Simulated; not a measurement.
## Two states of CoCuSnS$_{4}$

```yaml
crystal:
  lattice:
    - [0.03083, 5.43213, 0.14521]
    - [5.33877, 0.03083, 0.00106]
    - [2.68374, 2.58630, -5.32152]
  atoms:
    - { symbol: Sn, position: [0.49571, 0.50198, 0.99387] }
    - { symbol: Co, position: [0.99805, 0.00949, 0.00191] }
    - { symbol: S, position: [0.37400, 0.39560, 0.71960] }
    - { symbol: S, position: [0.63868, 0.11883, 0.25979] }
    - { symbol: S, position: [0.88498, 0.88752, 0.73966] }
    - { symbol: S, position: [0.12156, 0.62521, 0.26666] }
    - { symbol: Cu, position: [0.25183, 0.73425, 0.51177] }
```

Level: PBE, with U_eff = 2.58 eV on Co d, U_eff = 5.49 eV on Cu d (all-electron-ortho-atomic projectors); 420 eV; 4×4×4 Γ-centred mesh; tetrahedron occupations; fixed geometry. The cell carries a charge of +2 e on a uniform background.

State A: Co2 up (collinear spin). State B: no moments (no spin polarisation).

Task: Which state is lower, and how do they differ?

Result: State A is lower by 149.9 meV an atom at zero smearing.

```tsv
state	free energy (meV/atom)	largest moment in a small sphere (μB)	net moment (μB/cell)	gap on mesh (eV)	pressure (GPa)	largest force (eV/Å)
A	0.0	2.26	0.60	metal	n/a	2.44
B	149.9	0.00	0.00	metal	n/a	3.18
```

Origin: a cell with a point defect, so it need not be a known compound. Caveats: empty levels are not fully converged; another magnetic order, which this cell may not hold, can open a gap; the k mesh is coarse if the cell is a metal; atoms or cell far from equilibrium; charged cell with a uniform background; forces and stress under tetrahedra may miss the slope of the energy.

Cost: of two timed runs behind this (inputs of 7 atoms), the shorter took 44 s of wall time and the longer 2.8 min, on one thread (processor not recorded). The program was a development build.
